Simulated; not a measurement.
Method: DFT PBE, scalar-relativistic, plane waves, PAW. All cells share a 420 eV cutoff and Γ-centred k meshes spaced at most about 0.3 Å⁻¹ (about 0.25 or finer for metals, 2π included). No spin polarisation in the final relaxations.

These are static total energies at zero pressure.

Compare these two cells of Cu4Sn, each relaxed at this level.

A.

```yaml
crystal:
  lattice:
    - [2.93814, 0.00000, 0.00000]
    - [-1.46907, 2.54451, 0.00000]
    - [0.00000, 0.00000, 20.29966]
  atoms:
    - { symbol: Cu, position: [0.33333, 0.66667, 0.86189] }
    - { symbol: Cu, position: [0.33333, 0.66667, 0.04609] }
    - { symbol: Cu, position: [0.33333, 0.66667, 0.45391] }
    - { symbol: Cu, position: [0.33333, 0.66667, 0.63811] }
    - { symbol: Cu, position: [0.66667, 0.33333, 0.95391] }
    - { symbol: Cu, position: [0.66667, 0.33333, 0.13811] }
    - { symbol: Cu, position: [0.66667, 0.33333, 0.36189] }
    - { symbol: Cu, position: [0.66667, 0.33333, 0.54609] }
    - { symbol: Sn, position: [0.33333, 0.66667, 0.25000] }
    - { symbol: Sn, position: [0.66667, 0.33333, 0.75000] }
```

B.

```yaml
crystal:
  lattice:
    - [-3.03432, 3.03432, 1.90632]
    - [3.03432, -3.03432, 1.90632]
    - [3.03432, 3.03432, -1.90632]
  atoms:
    - { symbol: Cu, position: [0.81127, 0.40283, 0.21410] }
    - { symbol: Cu, position: [0.40283, 0.18873, 0.59156] }
    - { symbol: Cu, position: [0.59717, 0.81127, 0.40844] }
    - { symbol: Cu, position: [0.18873, 0.59717, 0.78590] }
    - { symbol: Sn, position: [0.00000, 0.00000, 0.00000] }
```

Problem. Which is lower in energy, and by how much?

Solution. B is lower, by 258 meV/atom. A has Cu and Sn ordered on hcp sites, space group P6_3/mmc (No. 194), 15.2 Å³/atom and no gap on its mesh; B has Cu and Sn ordered on fcc sites, space group I4/m (No. 87), 14.0 Å³/atom and no gap. Counting all near atoms (those within 1.25 times the shortest distance at each site; a plus sign parts nearer from farther groups; a slash parts the counts of unlike sites), A has Cu 3+9/6+6, Sn 12 and B has Cu 12, Sn 12. The denser one is the lower, and pressure would at first widen the difference. Even the lower one lies +0.03 eV/atom against the reference forms of the elements (uncorrected), so neither is stable at this level. In A, Cu on its first site is surrounded by 3 Cu at 2.52 Å, 3 Sn at 2.83 Å and 6 Cu at 2.94 Å; Cu on its second site is surrounded by 6 Cu at 2.52–2.53 Å and 6 Cu at 2.94 Å; Sn is surrounded by 6 Cu at 2.83 Å and 6 Sn at 2.94 Å. In B, Cu is surrounded by 9 Cu at 2.58–2.80 Å and 3 Sn at 2.70–2.75 Å; Sn has 12 Cu at 2.70–2.75 Å. Both come from invented guesses.

With atoms moved at random, I4/m came back. Other cells relaxed within their symmetry can be saddle points.

Of two of the runs behind this (PBE cell relaxation; inputs of 5 to 10 atoms), the shorter needed 73 s of wall time and the longer 82 s, on one thread of AMD EPYC 9R45 (Zen 5). Launch command: `dft run input.yaml --threads 1 --pin off --max-ram 2560MiB --backend cpu --events-out ev --progress --plain --runs-dir out`. The hosts were shared, and the program was a development build.
